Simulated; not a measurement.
The calculation used an electronic-structure code, DFT PBE, scalar-relativistic, plane waves, PAW. Settings: cutoff 420 eV, Γ-centred meshes spaced at most about 0.3 Å⁻¹, and about 0.25 Å⁻¹ or finer for metals (2π included), Gaussian smearing. No spin polarisation in the final relaxations.

These are static total energies at zero pressure. All come from trial cells, and lower structures may exist.

Question: Order these relaxed structures of YTaP2 by energy, lowest first, with the energy over the lowest of them.
A.

Space group Pmma (No. 51). a = 7.592 Å, b = 5.277 Å, c = 3.797 Å, α = 90.00°, β = 90.00°, γ = 90.00°
```csv
atom,site,symmetry,x,y,z
Y,2a,.2/m.,0.0000,0.0000,0.0000
Ta,2f,mm2,0.7500,0.5000,0.4381
P,2e,mm2,0.7500,0.0000,0.4950
P,2b,.2/m.,0.0000,0.5000,0.0000
```

B.

Space group P-6m2 (No. 187). a = 4.487 Å, b = 4.487 Å, c = 5.211 Å, α = 90.00°, β = 90.00°, γ = 120.00°
| atom | site | symmetry | x | y | z |
| --- | --- | --- | --- | --- | --- |
| Y | 1e | -6m2 | 0.6667 | 0.3333 | 0.0000 |
| Ta | 1d | -6m2 | 0.3333 | 0.6667 | 0.5000 |
| P | 1c | -6m2 | 0.3333 | 0.6667 | 0.0000 |
| P | 1f | -6m2 | 0.6667 | 0.3333 | 0.5000 |

Answer: A (0 meV/atom), B (164 meV/atom). Forms: A Y and Ta ordered on rock salt sites, Pmma; B P-6m2. Counting P atoms around Ta and Y (those within 1.25 times the shortest such distance or 1.15 times the sum of covalent radii): A has Y 6, Ta 6; B has Y 5, Ta 5.

These runs have no spin–orbit coupling, which can matter for Ta. Cells relaxed within their symmetry can be saddle points. The Pmma cell of YTaP2 came from shaking the P-6m2 one. Some types were kept out of the candidates beforehand, so the set may lack a known form.

Timing: of two of the runs behind this (PBE cell relaxation; inputs of 4 to 8 atoms), the shorter took 88 s of wall time and the longer 6.1 min, on one thread of Arm Neoverse V2. Launch command: `dft run input.yaml --threads 1 --pin off --max-ram 2560MiB --backend cpu --events-out ev --progress --plain --runs-dir out`. The hosts were shared with other jobs. The program was a development build.
